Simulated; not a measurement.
Computed with DFT PBE, scalar-relativistic, plane waves, PAW. All cells share a 420 eV cutoff and Γ-centred k meshes spaced about 0.3 Å⁻¹ or finer (0.25 for metals, 2π included). No spin polarisation in the final relaxations.

These are static total energies at zero pressure. All come from trial cells, and lower structures may exist.

Task: Which of these relaxed structures of Al₅Cu₃ is the lowest in energy?
A.

```cif
data_structure
_symmetry_space_group_name_H-M 'P4/mmm'
_symmetry_Int_Tables_number 123
_cell_length_a 3.9167
_cell_length_b 3.9167
_cell_length_c 7.5314
_cell_angle_alpha 90.000
_cell_angle_beta 90.000
_cell_angle_gamma 90.000
_cell_volume 115.53
loop_
_atom_site_label
_atom_site_type_symbol
_atom_site_symmetry_multiplicity
_atom_site_Wyckoff_symbol
_atom_site_fract_x
_atom_site_fract_y
_atom_site_fract_z
_atom_site_occupancy
Al1 Al 4 i 0.00000 0.50000 0.26623 1
Al2 Al 1 a 0.00000 0.00000 0.00000 1
Cu1 Cu 1 b 0.00000 0.00000 0.50000 1
Cu2 Cu 1 c 0.50000 0.50000 0.00000 1
Cu3 Cu 1 d 0.50000 0.50000 0.50000 1
```

B.

```cif
data_structure
_symmetry_space_group_name_H-M 'R-3m:H'
_symmetry_Int_Tables_number 166
_cell_length_a 4.1206
_cell_length_b 4.1206
_cell_length_c 25.1020
_cell_angle_alpha 90.000
_cell_angle_beta 90.000
_cell_angle_gamma 120.000
_cell_volume 369.12
loop_
_atom_site_label
_atom_site_type_symbol
_atom_site_symmetry_multiplicity
_atom_site_Wyckoff_symbol
_atom_site_fract_x
_atom_site_fract_y
_atom_site_fract_z
_atom_site_occupancy
Al1 Al 6 c 0.00000 0.00000 0.80047 1
Al2 Al 3 a 0.00000 0.00000 0.00000 1
Al3 Al 6 c 0.66667 0.33333 0.73728 1
Cu1 Cu 3 b 0.66667 0.33333 0.83333 1
Cu2 Cu 6 c 0.33333 0.66667 0.96824 1
```

C.

```cif
data_structure
_symmetry_space_group_name_H-M 'P4/mmm'
_symmetry_Int_Tables_number 123
_cell_length_a 2.8142
_cell_length_b 2.8142
_cell_length_c 14.4161
_cell_angle_alpha 90.000
_cell_angle_beta 90.000
_cell_angle_gamma 90.000
_cell_volume 114.17
loop_
_atom_site_label
_atom_site_type_symbol
_atom_site_symmetry_multiplicity
_atom_site_Wyckoff_symbol
_atom_site_fract_x
_atom_site_fract_y
_atom_site_fract_z
_atom_site_occupancy
Al1 Al 2 g 0.00000 0.00000 0.85457 1
Al2 Al 2 g 0.00000 0.00000 0.38155 1
Al3 Al 1 c 0.50000 0.50000 0.00000 1
Cu1 Cu 2 h 0.50000 0.50000 0.26388 1
Cu2 Cu 1 d 0.50000 0.50000 0.50000 1
```

D.

```cif
data_structure
_symmetry_space_group_name_H-M 'Pmmm'
_symmetry_Int_Tables_number 47
_cell_length_a 3.7564
_cell_length_b 3.9155
_cell_length_c 7.8447
_cell_angle_alpha 90.000
_cell_angle_beta 90.000
_cell_angle_gamma 90.000
_cell_volume 115.38
loop_
_atom_site_label
_atom_site_type_symbol
_atom_site_symmetry_multiplicity
_atom_site_Wyckoff_symbol
_atom_site_fract_x
_atom_site_fract_y
_atom_site_fract_z
_atom_site_occupancy
Al1 Al 1 c 0.00000 0.00000 0.50000 1
Al2 Al 1 a 0.00000 0.00000 0.00000 1
Al3 Al 1 f 0.50000 0.50000 0.00000 1
Al4 Al 2 r 0.00000 0.50000 0.74044 1
Cu1 Cu 2 s 0.50000 0.00000 0.74618 1
Cu2 Cu 1 h 0.50000 0.50000 0.50000 1
```

Result: B. It has space group R-3m (No. 166); the next, C, with Al and Cu ordered on fcc sites, space group P4/mmm (No. 123), lies 69 meV/atom higher. Counting all near atoms (those within 1.25 times the shortest distance at each site; a plus sign parts nearer from farther groups; a slash parts the counts of unlike sites), the lowest has Al 4+6/5+6/6+6, Cu 8/8+3 and the next has Al 12, Cu 12.

For metals, differences of a few meV/atom aren't resolved. Cells relaxed within their symmetry can be saddle points. Some candidate types were left out of the draw beforehand, so a known form may be missing.

Timing: 8 of the runs behind this (PBE cell relaxation; inputs of 8 atoms) took 23 s to 4.4 min of wall time each (median 59 s), on one thread of Arm Neoverse V2. Launch command: `dft run input.yaml --threads 1 --pin off --max-ram 2560MiB --backend cpu --events-out ev --progress --plain --runs-dir out`. The hosts were shared with other jobs. The program was a development build.
